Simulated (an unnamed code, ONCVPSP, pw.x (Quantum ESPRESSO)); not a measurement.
Ru: does the ONCV potential hold in the solid?

```json
{"Element": "Ru (Z = 44)", "Generator": "ONCVPSP 4.0.1.1 (patched build)", "Type": "optimised norm-conserving Vanderbilt (ONCV)", "Functional": "PBEsol", "Relativity": "scalar-relativistic", "Frozen core": "[Ar] 3d10", "Valence charge": "16", "Reference configuration": "4s2 4p6 4d7 5s1", "Partial waves": "4s+5s: rc 1.55 bohr, ncon 4, nbas 8, qcut 6.1 1/bohr, 2 projectors; 4p: rc 1.60 bohr, ncon 4, nbas 8, qcut 7.1 1/bohr, 2 projectors, debl 2.9 Ha; 4d: rc 1.55 bohr, ncon 5, nbas 10, qcut 9.7 1/bohr, 1 projector", "Local potential": "polynomial inside 1.35 bohr (lpopt 2, dvloc0 6 Ha)", "Core correction": "none"}
```

Crystal test: bcc Ru in pw.x 7.5, no spin, 15³ k-points, Fermi–Dirac smearing 0.01 Ry, cutoffs 145/580 Ry. The reference is all-electron LAPW (unnamed code) with the same functional, mesh and smearing; V0 and B0 come from Birch–Murnaghan fits to the pressures at five volumes. Errors are pseudo minus all-electron; Δ is the rms difference of the E(V) curves that follow from these fits, minima aligned, over ±6 % about the mean V0. Mesh and smearing are coarse, so the numbers serve the comparison and aren't converged zero-temperature values; the lattice is a test structure that the element need not adopt.

All-electron: a0 = 3.021 Å (V0 = 13.79 Å³/atom), B0 = 307.4 GPa.

Task: How far does the potential miss the all-electron equation of state?

Result: mean pressure error (GPa): +2.48; a0 (Å): 3.029; a0 error (%): +0.26; B0 error (%): -0.1; Δ (meV/atom): 7.3. Atomic configuration tests: 1 of 4 tests not solved or not reliable.

```tsv
V (Å³/atom)	P all-electron (GPa)	P pseudo (GPa)
13.080	18.34	21.43
13.424	8.71	11.46
13.768	0.38	2.83
14.112	-6.82	-4.64
14.456	-13.03	-11.09
```

Task: At the middle volume, how do free energy and pressure move when the wave cutoff is lowered (ecutrho kept at four times it)?

Result:

```json
{"cutoff (Ry)": "65", "shift of F (meV/atom)": "+30.0", "shift of P (GPa)": "-1.61"}
{"cutoff (Ry)": "87", "shift of F (meV/atom)": "+8.6", "shift of P (GPa)": "-0.01"}
{"cutoff (Ry)": "116", "shift of F (meV/atom)": "+5.2", "shift of P (GPa)": "+0.08"}
```

The run at the middle volume (120 k-points, 8 iterations) took about 1.7 min on one core of a shared host (Neoverse-N1, 64 threads, 124 GiB, load 51).
